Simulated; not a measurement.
A 12-atom cell of Ti₃SnO₈ built on the anatase structure (relaxed group Cm), relaxed with r2SCAN. It is monoclinic, Cm (No. 8); conventional cell a = 10.581 Å, b = 3.823 Å, c = 7.626 Å, β = 110.8°, 12.02 Å³ an atom. Ti is surrounded by 6 O at 1.89–2.04 Å and 1 Ti at 3.07 Å; Ti is surrounded by 6 O at 1.88–2.07 Å and 3 Ti at 3.06–3.07 Å; O is surrounded by 3 Ti at 1.96–1.97 Å; O is surrounded by 2 Ti at 1.93–1.95 Å and 1 Sn at 2.04 Å; O is surrounded by 3 Ti at 1.89–2.07 Å; Ti is surrounded by 6 O at 1.94–2.04 Å and 2 Ti at 3.06 Å; Sn is surrounded by 6 O at 1.98–2.11 Å (further sites aren't listed).

The questions ask for values computed with an electronic-structure code on this geometry. The calculation is non-magnetic, and the structure need not be a phase that has been made.

Q: What gap does PBE give, and where are the band edges?

A: With PBE the valence top lies at V₂ and the conduction bottom at Γ, 2.44 eV higher; the smallest vertical gap, at Y₂, is 2.71 eV.

Q: What does PBE+SOC give for the gap (8×8×4 mesh)?

A: With PBE+SOC the valence top lies at V₂ and the conduction bottom at Γ, 2.44 eV higher; the smallest vertical gap, at Y₂, is 2.71 eV. The gap differs by 0.00 eV from PBE's.

Q: What does r2SCAN give for the gap (8×8×4 mesh)?

A: With r2SCAN the valence top lies at V₂ and the conduction bottom at Γ, 2.82 eV higher; the smallest vertical gap, at Y₂, is 3.10 eV. The gap differs by +0.38 eV from PBE's.

Q: What does HSE06 give for the gap (4×4×2 mesh)?

A: The HSE06 gap is indirect, 3.98 eV (V₂ to Γ), below the direct gap of 4.27 eV at Y₂. The gap differs by +1.54 eV from PBE's.

Q: Estimate the gap with PBE0 on 4×4×2.

A: The PBE0 gap is indirect, 4.74 eV (V₂ to Γ), below the direct gap of 5.02 eV at Y₂. The gap differs by +2.30 eV from PBE's.

Only the levels marked +SOC include spin-orbit coupling.

The meshes of the hybrids are coarse, so their gaps aren't converged to the digits shown.

Timing: 7 timed runs behind this (inputs of 12 atoms) took 13 to 85 s of wall time each (median 36 s), on one NVIDIA H100 GPU, with 2 threads of AMD EPYC 7R13 (Zen 3). Among them: PBE band structure, 13 s; r2SCAN single point, 23 s; r2SCAN relaxation, 36 s; PBE relaxation, 40 s; PBE0 single point, 65 s; HSE06 single point, 85 s. The times give a sense of scale, and aren't a controlled comparison. The hosts were shared, and the program was a development build.
